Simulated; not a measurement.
Theory: DFT PBE, scalar-relativistic, plane waves, PAW. All cells share a 420 eV cutoff and Γ-centred k meshes spaced at most about 0.3 Å⁻¹ (about 0.25 or finer for metals, 2π included). No spin polarisation.

All energies are static (0 K, no zero-point motion).

Compare these two cells of CdSe, each relaxed at this level.

A.

```
CELL_PARAMETERS angstrom
0.00000 2.86859 2.86859
2.86859 0.00000 2.86859
2.86859 2.86859 0.00000
ATOMIC_POSITIONS crystal
Cd 0.00000 0.00000 0.00000
Se 0.50000 0.50000 0.50000
```

B.

```
CELL_PARAMETERS angstrom
4.38338 0.00000 0.00000
-2.19169 3.79612 0.00000
0.00000 0.00000 7.15355
ATOMIC_POSITIONS crystal
Cd 0.33333 0.66667 0.00458
Cd 0.66667 0.33333 0.50458
Se 0.33333 0.66667 0.38042
Se 0.66667 0.33333 0.88042
```

Question: Which form is favoured at zero pressure, and by what margin per atom?

Answer: B is lower, by 147 meV/atom. A has the rock salt type, space group Fm-3m (No. 225), 23.6 Å³/atom and no gap on its mesh; B has the wurtzite type, space group P6_3mc (No. 186), 29.8 Å³/atom and a gap of 0.54 eV. Counting Se atoms around Cd (those within 1.25 times the shortest such distance or 1.15 times the sum of covalent radii), A has Cd 6 and B has Cd 4. The lower one is the more open, so pressure narrows the difference. In A, Cd is surrounded by 6 Se at 2.87 Å; Se is surrounded by 6 Cd at 2.87 Å. In B, Cd has 4 Se at 2.68–2.69 Å; Se is surrounded by 4 Cd at 2.68–2.69 Å. Origin: A, reached from a Materials Project cell; B, reached from a cell as deposited in COD, among other starts.

Kohn–Sham gaps at this level usually fall short of measured ones. The zero gap of Fm-3m may come from the functional, which often closes small gaps.
